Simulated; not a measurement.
Sc2CCl2 as a MXene monolayer was relaxed with 4 functionals, cell and atoms free, the symmetry of the start kept (meshes: PBE 12×12×1, r2SCAN 12×12×1, PBEsol 12×12×1, LDA 12×12×1). Spin-unpolarised throughout. Whether this structure exists isn't addressed.

The r2SCAN result:
```
CELL_PARAMETERS angstrom
3.43840 0.00000 0.00000
-1.71920 2.97774 0.00000
0.00000 0.00000 35.40371
ATOMIC_POSITIONS crystal
C 0.00000 0.00000 0.28246
Sc 0.33333 0.66667 0.31715
Sc 0.66667 0.33333 0.24777
Cl 0.66667 0.33333 0.36411
Cl 0.33333 0.66667 0.20080
```
The sheet repeats along a and b alone.

The sheet's in-plane cell has a = 3.438 Å, b = 3.438 Å (γ = 120.0°), and its outermost atoms lie 5.78 Å apart along the normal. C is surrounded by 6 Sc at 2.33 Å; Sc is surrounded by 3 C at 2.33 Å and 3 Cl at 2.59 Å; Cl is surrounded by 3 Sc at 2.59 Å.

**Question.** How does the cell change with LDA?

**Answer.** a = 3.365 Å; the area differs by -4.3 % from r2SCAN's. Around C lie 6 Sc at 2.29 Å; around Sc lie 3 C at 2.29 Å and 3 Cl at 2.54 Å; around Cl lie 3 Sc at 2.54 Å.

**Question.** How does the cell change with PBEsol?

**Answer.** a = 3.401 Å; the area differs by -2.2 % from r2SCAN's. C has 6 Sc at 2.31 Å; Sc has 3 C at 2.31 Å and 3 Cl at 2.57 Å; Cl has 3 Sc at 2.57 Å.

**Question.** Held at the r2SCAN cell, what mean stress do LDA and PBE find, and does its sign point to their own minimum?

**Answer.** Yes. LDA -5.18 N/m, and its relaxed area is -4.3 % from r2SCAN's; PBE +0.58 N/m, and its relaxed area is +0.4 % from r2SCAN's. Compression counts positive, so a positive stress asks for a larger cell.

Wall time of the runs with 5 atoms in the input: LDA single point, 4.2 s; PBE band structure, 6.1 s; LDA relaxation, 16 s; PBEsol relaxation, 21 s; PBE relaxation, 24 s; r2SCAN relaxation, 45 s. They ran on 4 threads of Arm Neoverse V1. Launch command: `dft run input.yaml --threads 4 --pin off --max-ram 5529MiB --backend cpu --events-out ev --progress --plain --runs-dir out`. Each time covers all that its run computed. The hosts were shared, and the program was a development build.
